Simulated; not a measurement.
Energy ranking of TaB3Mo2 structures

Computed with DFT PBE, scalar-relativistic, plane waves, PAW. All cells share a 420 eV cutoff and Γ-centred k meshes spaced at most about 0.3 Å⁻¹ (about 0.25 or finer for metals, 2π included). No spin polarisation.

The zero of energy is the elements' standard structures at the same level; no fitted shifts are applied.

These are static total energies at zero pressure. Only the structures computed here compete, so a lower one can exist. Spin–orbit coupling, which can matter for Ta, is left out.

Invented guesses were relaxed alike, and ends that match in structure were merged. ΔE counts from the first row. Coordination counts B atoms around Mo and Ta (those within 1.25 times the shortest such distance or 1.15 times the sum of covalent radii; a plus sign parts nearer from farther groups; the shortest distance is added where it is long for a bond). The ends were matched against large subsets of the Crystallography Open Database and the Materials Project, so a missing match doesn't prove that a structure is unreported.

| # | reached from | type and space group | atoms | Å³/atom | coordination | ΔE (meV/atom) | gap on mesh (eV) | in databases |
| --- | --- | --- | --- | --- | --- | --- | --- | --- |
| 1 | Eu2H3Cl type (P-3m1) | P-3m1 (No. 164) | 6 | 11.4 | Ta 6, Mo 6 | 0 | 0.00 | no match |
| 2 | random cell | Cmmm (No. 65) | 6 | 12.6 | Ta 6, Mo 3+4 | 650 | 0.00 | no match |
| 3 | EuCu3Pd2 type (P6/mmm) | P6/mmm (No. 191) | 6 | 12.3 | Ta 12 from 3.0 Å, Mo 6 | 662 | 0.00 | no match |

The lowest: Space group P-3m1 (No. 164), trigonal, a = 3.181 Å, c = 7.817 Å. Ta has 6 B at 2.28 Å, 6 Ta at 3.18 Å and 6 Mo at 3.20 Å; B on a site of symmetry 3m is surrounded by 3 Mo at 2.23 Å and 3 Ta at 2.28 Å; around B on a site of symmetry -3m lie 6 Mo at 2.24 Å; Mo is surrounded by 6 B at 2.23–2.24 Å, 9 Mo at 3.16–3.18 Å and 3 Ta at 3.20 Å. Its energy over the elements is −0.39 eV/atom. Whether it is stable depends on the other phases of the system, which aren't compared here. An observed structure of this formula, if there is one, may be missing.

```
Ta B Mo
1.0
     3.18108    0.00000    0.00000
    -1.59054    2.75490    0.00000
     0.00000    0.00000    7.81747
Ta B Mo
1 3 2
Direct
  0.00000 0.00000 0.00000
  0.66667 0.33333 0.17324
  0.33333 0.66667 0.82676
  0.00000 0.00000 0.50000
  0.66667 0.33333 0.66416
  0.33333 0.66667 0.33584
```

The second: Space group Cmmm (No. 65), orthorhombic, a = 4.432 Å, b = 11.135 Å, c = 3.052 Å. Ta has 2 B at 2.22 Å, 4 B at 2.38 Å, 2 Ta at 3.05 Å, 4 Mo at 3.06 Å and 2 Mo at 3.46 Å; B on a site of symmetry m2m has 2 Mo at 2.24 Å and 2 Ta at 2.38 Å; around B on a site of symmetry mmm lie 2 Mo at 2.11 Å and 2 Ta at 2.22 Å; around Mo lie 1 B at 2.11 Å, 2 B at 2.24 Å, 2 Mo at 2.59 Å, 4 B at 2.71 Å, 2 Mo at 3.05 Å, 2 Ta at 3.06 Å and 1 Ta at 3.46 Å. Counting B atoms around Mo and Ta, the first has Ta 6, Mo 6 and the second has Ta 6, Mo 3+4. Shaken at random and relaxed again, row 1 came back. Cells without such a test can be saddle points. Some candidate types were left out of the draw beforehand, so a known form may be missing.
